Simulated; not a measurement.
# Replacing Th in BaThO3

Level of theory: DFT, PBE, scalar-relativistic, spin polarisation where moments were expected; plane waves to 420 eV with PAW datasets, Gaussian smearing of 0.05 eV.

BaThO3 was relaxed to zero pressure in the perovskite structure.

The structure is cubic, space group Pm-3m (No. 221). Conventional cell: a = 4.593 Å, b = 4.593 Å, c = 4.593 Å, α = 90.00°, β = 90.00°, γ = 90.00°. Ba (site symmetry m-3m) has 12 O at 3.25 Å as nearest neighbours. Around Th (site symmetry m-3m) lie 6 O at 2.30 Å. O (site symmetry 4/mmm) is surrounded by 2 Th at 2.30 Å. Neighbours are those within 15 % of a site's shortest distance, so a longer bond may be listed from one end only.

Results for BaThO3: a (Å) 4.593, V (Å³/atom) 19.38, shortest unlike bond (Å) 2.30, gap (eV) 3.21, largest moment (μB) 0.00, moments none (spin off), B0 (GPa) 111, E_f (eV/atom) -3.26.

**Question.** All Th is replaced by Pa and the cell relaxed again in the same space group. What comes out?

**Answer.** BaPaO3: a (Å) 4.502, V (Å³/atom) 18.25, shortest unlike bond (Å) 2.25, gap (eV) metal, largest moment (μB) 0.65, moments parallel, B0 (GPa) 114, E_f (eV/atom) -3.14.

The volume changes by −5.8 %, or −2.0 % in mean length, and the shortest unlike bond by -0.05 Å. The bulk modulus goes from 111.3 to 113.7 GPa. The formation energy moves by 0.12 eV/atom, so BaThO3 is the more strongly bound against its own elements.

Whether BaPaO3 forms in this structure isn't claimed. The magnetic order is the one that the runs kept or chose among a few; it needn't be the lowest. Spin–orbit coupling is left out, which matters for the heaviest elements here. Without a Hubbard U or exact exchange, open d and f levels lie too near the Fermi level, so the metal or small gap found for BaPaO3 may be the functional's error. The moments of Pa are spin moments without spin–orbit coupling; the orbital moment opposes the spin and is often the larger, so measured totals differ in size and sign. The gaps are differences of one-electron levels. Semilocal functionals put them too low, often by a third to a half, so a small gap or a slight overlap here can be a sizeable gap in the solid. E_f is the formation energy from the elements run alike, at 0 K, without zero-point energy or any correction for the binding of gas molecules; it is good to about 0.01 eV/atom as a calculation, less where an element has an open f shell.

All runs used the PAW datasets of the set soft_2.

Replacing Th by Pa keeps the actinide formally tetravalent but adds one electron, taking the shell from 5f⁰ to 5f¹. In BaThO3 the gap separates filled, mainly O 2p states from empty actinide states. In BaPaO3 the extra electron partly fills a 5f-derived band, which accounts for both the metallic result and the moment. That moment, 0.65 μB, is below the spin of one fully polarised f electron, which suggests incomplete polarisation, covalent mixing with O 2p, or spin density outside the region counted.

The shorter actinide–oxygen bond follows the actinide contraction, as 5f electrons screen the added nuclear charge poorly. The slight stiffening fits the smaller volume and needs no change in bonding type.

The Ba–O distance of 3.25 Å in BaThO3 is long for such a contact, so Ba is underbonded in the cubic cell. Octahedral tilting would probably relieve this, in line with the distorted perovskite known for this compound. The formation energies don't settle stability against the binary oxides.

Timing: 16 of the runs behind this (inputs of 5 atoms) needed 0.39 to 31 s of wall time each (median 8.4 s), on 4 threads of AMD EPYC 9R45 (Zen 5), where recorded. Some hosts were shared, and the program was a development build.
